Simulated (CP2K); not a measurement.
## FeO: single point with LDA

The system is FeO.

```
Fe O
1.0
     5.80581    0.00000    0.00000
    -1.45145    2.51399    0.00000
     0.00000    0.00000    2.83309
Fe O
2 2
Direct
  0.00000 0.00000 0.00000
  0.50000 0.00000 0.00000
  0.33333 0.33333 0.50000
  0.83333 0.33333 0.50000
```

The cell comes from a database or a generator and needn't be the stable form of this composition.

| Quantity | Value |
| --- | --- |
| Program | CP2K 2026.2 |
| Task | single point |
| Functional | LDA |
| Potentials or basis | GTH_POTENTIALS Fe GTH-PADE-q16, O GTH-PADE-q6; DZVP-MOLOPT-PBE-GTH basis |
| Density cutoff | 8163 eV |
| k mesh | 8 × 8 × 7 |
| Occupations | fermi-dirac, width 0.05 eV |
| Spin | collinear spin, ferromagnetic start |
| Starting moments | [4.0, 4.0, 0.0, 0.0] μB |
| SCF solver | diagonalisation with k points |
| Quickstep method | GPW |
| EPS_DEFAULT | 1.0E-10 |
| EPS_SCF | 1.0E-6 |
| MAX_SCF | 150 |
| SCF_GUESS | ATOMIC |
| k points reduced by the point group | yes |
| Mesh centred on Gamma | yes |
| CHOLESKY | OFF |
| EPS_EIGVAL | 1.0E-7 |
| MIXING METHOD | PULAY_MIXING |
| MIXING ALPHA | 0.4 |
| NBUFFER | 6 |
| NGRIDS | 5 |
| Basis sets | Fe DZVP-MOLOPT-PBE-GTH-q16, O DZVP-MOLOPT-PBE-GTH-q6 |
| Potentials | Fe GTH-PADE-q16 of GTH_POTENTIALS, O GTH-PADE-q6 of GTH_POTENTIALS |
| MULTIPLICITY of the start | 9 |
| ADDED_MOS | [20, 28] |
| REL_CUTOFF (Ry) | 60 Ry |
| MIXING BETA (1/bohr) | 1.5 1/bohr |
| CUTOFF of the grids | 600 Ry |

```json
{
  "Pressure": "-24.8 GPa",
  "Net moment": "8.00 μB per cell",
  "Absolute moment": "8.07 μB per cell",
  "Site moments": "Fe +3.64; O +0.36 μB",
  "Mulliken charges": "Fe +0.64; O -0.64 e"
}
```

Stress tensor (GPa, compression positive):
```
-22.38   0.00   0.00
  0.00 -22.39   0.00
  0.00   0.00 -29.67
```

Wall time 2.2 min on 1 thread of Arm Neoverse V1 (shared host), peak memory 0.47 GiB.

Caveat: Mulliken charges move with the basis; the basis of atomic orbitals isn't converged, which shifts pressures, moduli and gaps; only a ferromagnetic start was run, and an antiferromagnetic order may lie lower in energy.
